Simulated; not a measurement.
Input of a run:

File input.yaml:

```yaml
crystal:
  lattice:
    - [0.0, 2.51140578, 2.51140578]
    - [2.51140578, 0.0, 2.51140578]
    - [2.51140578, 2.51140578, 0.0]
  atoms:
    - { symbol: Cu, position: [0.25, 0.25, 0.25] }
    - { symbol: Cu, position: [0.75, 0.75, 0.75] }
    - { symbol: O, position: [0.0, 0.0, 0.0] }
kpoints:
  mp_grid: { grid: [7, 7, 7] }
scf:
  occupations: { method: fermi_dirac, width: 0.05 }
hamiltonian:
  xc: pbe
  pseudopotentials: { kind: all_electron, lapw: { basis_error: 0.002 } }
output:
  forces: true
  stress: true
relax:
  f_tol: 0.01
  max_steps: 60
  cell: {}
```

Potentials or basis: all-electron LAPW, scalar-relativistic.

Launch:

```sh
$ dft run input.yaml --threads 2 --pin off --max-ram 6144MiB --backend cpu --events-out ev --progress --plain --runs-dir out
```

(1) Estimate the relaxed cell.

(2) What does it give for the relaxed volume?

Answers

(1) a = 3.656 Å, b = 3.656 Å, c = 3.656 Å, α = 60.00°, β = 60.00°, γ = 60.00°.

(2) 11.52 Å³/atom.

Caveat: the run has no spin polarisation.

Cost: the PBE cell relaxation behind this (3 atoms in its input) took 15 s (wall time) on 2 threads of Arm Neoverse V1, with a peak memory of 0.32 GiB. The host was shared, so the time is rough. The program was a development build.
